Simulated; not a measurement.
All numbers below come from DFT PBE, scalar-relativistic, plane waves, PAW. All cells share a 420 eV cutoff and Γ-centred k meshes spaced at most about 0.3 Å⁻¹ (about 0.25 or finer for metals, 2π included). Spin is collinear in cells that carry moments; the others ran without spin or lost their moments.

Temperature and zero-point effects are left out.

Two forms of VPdCl₄ were relaxed alike.

A. (opposed, unequal moments (V +1.2, Pd -0.4 μB) on the magnetic atoms; signs in the order of the file + − 0 0 0 0)

```xyz
6
Lattice="-2.7835 2.7835 5.7964 2.7835 -2.7835 5.7964 2.7835 2.7835 -5.7964" Properties=species:S:1:pos:R:3 pbc="T T T"
V     0.0000    0.0000    0.0000
Pd    0.0000    0.0000    5.7964
Cl    1.5106    1.5106    4.5310
Cl   -1.5106    1.5106    7.0618
Cl    1.2729    1.2729   -1.2654
Cl    1.5106   -1.5106    7.0618
```

B. (no moments)

```xyz
6
Lattice="-2.7939 2.7939 5.8031 2.7939 -2.7939 5.8031 2.7939 2.7939 -5.8031" Properties=species:S:1:pos:R:3 pbc="T T T"
V     0.0000    0.0000    0.0000
Pd    0.0000    0.0000    5.8031
Cl    1.5198    1.5198    4.5807
Cl   -1.5198    1.5198    7.0256
Cl    1.2741    1.2741   -1.2224
Cl    1.5198   -1.5198    7.0256
```

Problem. Which magnetic state is lower, and by how much?

Solution. A is lower, by 53 meV/atom. The two are one arrangement of atoms in two magnetic states, so this is the energy between those states, with the strain that each brings. A has space group I-42m (No. 121), 29.9 Å³/atom and no gap on its mesh; B has space group I-42m (No. 121), 30.2 Å³/atom and no gap. In A, V has 4 Cl at 2.20 Å; Pd has 4 Cl at 2.48 Å; Cl has 1 V at 2.20 Å and 1 Pd at 2.48 Å. In B, V is surrounded by 4 Cl at 2.18 Å; Pd has 4 Cl at 2.47 Å; Cl has 1 V at 2.18 Å and 1 Pd at 2.47 Å. Both come from invented guesses.

No dispersion correction is applied, so the spacing and binding between layers, chains or molecules are poorly described (I-42m at 29.9 Å³/atom, I-42m at 30.2 Å³/atom), and this can change margins and order among such cells. In I-42m at 30.2 Å³/atom an odd number of electrons in the primitive cell allows no gap without spin; a larger cell or a magnetic state could open one. No Hubbard U is applied to the 3d shell of V. Another magnetic order may lie lower. Cells relaxed within their symmetry can be saddle points.
